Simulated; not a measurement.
Level of theory: DFT PBE, scalar-relativistic, plane waves, PAW. All cells share a 420 eV cutoff and Γ-centred k meshes spaced at most about 0.3 Å⁻¹ (about 0.25 or finer for metals, 2π included). No spin polarisation in the final relaxations.

These are static total energies at zero pressure.

Compare these two cells of ReP3, each relaxed at this level.

A.

Space group P-6m2 (No. 187). a = 3.168 Å, b = 3.168 Å, c = 6.640 Å, α = 90.00°, β = 90.00°, γ = 120.00°
```json
{"atom": "Re", "site": "1e", "symmetry": "-6m2", "x": "0.6667", "y": "0.3333", "z": "0.0000"}
{"atom": "P", "site": "1f", "symmetry": "-6m2", "x": "0.6667", "y": "0.3333", "z": "0.5000"}
{"atom": "P", "site": "2h", "symmetry": "3m.", "x": "0.3333", "y": "0.6667", "z": "0.2468"}
```

B.

Space group P6/mmm (No. 191). a = 5.210 Å, b = 5.210 Å, c = 2.473 Å, α = 90.00°, β = 90.00°, γ = 120.00°
```tsv
atom	site	symmetry	x	y	z
Re	1b	6/mmm	0.0000	0.0000	0.5000
P	3g	mmm	0.5000	0.0000	0.5000
```

Task: Which form is favoured at zero pressure, and by what margin per atom?

Result: A is lower, by 0.35 eV/atom. A has space group P-6m2 (No. 187), 14.4 Å³/atom and no gap on its mesh; B has space group P6/mmm (No. 191), 14.5 Å³/atom and no gap. Even the lower one lies +0.13 eV/atom against the reference forms of the elements (uncorrected), so neither is stable at this level. In A, Re has 6 P at 2.46 Å; around P on a site of symmetry -6m2 lie 6 P at 2.48 Å; around P on a site of symmetry 3m lie 3 Re at 2.46 Å and 3 P at 2.48 Å. In B, Re is surrounded by 2 Re at 2.47 Å and 6 P at 2.60 Å; P is surrounded by 6 P at 2.47–2.60 Å and 2 Re at 2.60 Å. Both come from invented guesses. A third cell relaxed alike, in P-6m2, lies 93 meV/atom below the lower of the two.

These runs have no spin–orbit coupling, which can matter for Re. Cells relaxed within their symmetry can be saddle points.

Time and hardware: 3 of the runs behind this (PBE cell relaxation; inputs of 4 atoms) took 55 s to 2.2 min of wall time each, on one thread of Arm Neoverse V1. Launch command: `dft run input.yaml --threads 1 --pin off --max-ram 2560MiB --backend cpu --events-out ev --progress --plain --runs-dir out`. The hosts were shared, so the times are rough. The program was a development build.
